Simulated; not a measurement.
Two states of YbMn2As2

```yaml
crystal:
  lattice:
    - [2.12381, 3.69950, -0.00687]
    - [-2.11395, 3.69380, -0.00752]
    - [0.00108, -0.01369, 7.01899]
  atoms:
    - { symbol: As, position: [0.34611, 0.33413, 0.20942] }
    - { symbol: As, position: [0.61349, 0.72827, 0.74732] }
    - { symbol: Mn, position: [0.28223, 0.45346, 0.63811] }
    - { symbol: Mn, position: [0.64711, 0.66409, 0.36761] }
    - { symbol: Yb, position: [0.01741, 0.99987, 0.98684] }
```

Level: PBE, with U_eff = 2.05 eV on Mn d, U_eff = 5.85 eV on Yb f (all-electron-ortho-atomic projectors); 420 eV; 5×5×3 Γ-centred mesh; fermi-dirac occupations (width 0.1 eV); the program, fixed geometry.

State A: Mn3 up, Mn4 down (collinear spin). State B: Mn3 up, Mn4 up (collinear spin).

Problem. Compare the two self-consistent states.

Solution. State A is lower by 83.7 meV an atom at zero smearing; in free energy at this smearing B lies +79.3 meV an atom from A.

```json
{"state": "A", "free energy (meV/atom)": "0.0", "largest moment in a small sphere (μB)": "4.22", "net moment (μB/cell)": "0.01", "gap on mesh (eV)": "0.23", "pressure (GPa)": "1.5", "largest force (eV/Å)": "2.07"}
{"state": "B", "free energy (meV/atom)": "79.3", "largest moment in a small sphere (μB)": "4.28", "net moment (μB/cell)": "9.59", "gap on mesh (eV)": "metal", "pressure (GPa)": "2.9", "largest force (eV/Å)": "1.97"}
```

Origin: a strained cell with displaced atoms, so it need not be a known compound. Caveats: an odd or shifted mesh can miss the band edges, so this level's true gap may be smaller; atoms or cell far from equilibrium; the gap is not wide against the smearing; the k mesh is coarse if the cell is a metal.

Run times: of two timed runs behind this (inputs of 5 atoms), the shorter took 81 s of wall time and the longer 83 s, on one thread (processor not recorded). The program was a development build.
